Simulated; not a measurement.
Level of theory: DFT PBE, scalar-relativistic, plane waves, PAW. All cells share a 420 eV cutoff and Γ-centred k meshes spaced at most about 0.3 Å⁻¹ (about 0.25 or finer for metals, 2π included). Spin is collinear.

All energies are static (0 K, no zero-point motion).

Two relaxed structures of CsVCoN₃:

A. (parallel moments up to 2.4 μB)

Space group P-6m2 (No. 187). a = 5.604 Å, b = 5.604 Å, c = 2.786 Å, α = 90.00°, β = 90.00°, γ = 120.00°
```csv
atom,site,symmetry,x,y,z
Cs,1e,-6m2,0.6667,0.3333,0.0000
V,1c,-6m2,0.3333,0.6667,0.0000
Co,1a,-6m2,0.0000,0.0000,0.0000
N,3k,mm2,0.6431,0.8216,0.5000
```

B. (parallel moments up to 1.9 μB)

Space group P4/mmm (No. 123). a = 3.889 Å, b = 3.889 Å, c = 7.538 Å, α = 90.00°, β = 90.00°, γ = 90.00°
```tsv
atom	site	symmetry	x	y	z
Cs	1d	4/mmm	0.5000	0.5000	0.5000
V	1c	4/mmm	0.5000	0.5000	0.0000
Co	1a	4/mmm	0.0000	0.0000	0.0000
N	2f	mmm.	0.5000	0.0000	0.0000
N	1b	4/mmm	0.0000	0.0000	0.5000
```

Question: Which form is favoured at zero pressure, and by what margin per atom?

Answer: A is lower, by 106 meV/atom. A has space group P-6m2 (No. 187), 12.6 Å³/atom and no gap on its mesh; B has space group P4/mmm (No. 123), 19.0 Å³/atom and no gap. Counting N atoms around Co, Cs and V (those within 1.25 times the shortest such distance or 1.15 times the sum of covalent radii), A has Cs 12, V 6, Co 6 and B has Cs 4, V 4, Co 4. The denser one is the lower, and pressure would at first widen the difference. Even the lower one lies +0.53 eV/atom against the reference forms of the elements (uncorrected), so neither is stable at this level. Both come from invented guesses. The lowest form computed isn't among them: it has space group P4mm (No. 99), 17.2 Å³/atom and lies 0.76 eV/atom below the best shown.

The magnetic state reached may not be the lowest. Cells relaxed within their symmetry can be saddle points. Some types were kept out of the candidates beforehand, so the set may lack a known form.
